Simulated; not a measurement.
A crystal relaxed with r2SCAN has space group P6_3/mmc (No. 194) and a = 4.162 Å, c = 5.233 Å.

```json
{"atom": "Li", "site": "2c", "x": "0.3333", "y": "0.6667", "z": "0.2500"}
{"atom": "Xx", "site": "2d", "x": "0.6667", "y": "0.3333", "z": "0.2500"}
```

r2SCAN gives a direct gap of 6.30 eV at Γ. The HSE06 gap is direct at Γ: 6.95 eV. Meshes: r2SCAN 12×12×6, HSE06 6×6×4. r2SCAN's ε∞ is 2.4 along x and y, 2.6 along z.

Problem. Which element is Xx?
A. F
B. Cl
C. Br
D. H

Solution. B. Xx is Cl: LiCl built on the h-MgO prototype. Li is surrounded by 5 Cl at 2.40–2.62 Å; Cl is surrounded by 5 Li at 2.40–2.62 Å.

Values at 0 K without nuclear motion; spin polarisation is off, and the phase may be a hypothetical one.

The meshes of the hybrids are coarse, so their gaps aren't converged to the digits shown.

Timing: 8 timed runs behind this (inputs of 4 atoms) took 4.5 s to 2.1 min of wall time each (median 19 s), on 2 threads (processor not recorded). The program was a development build.
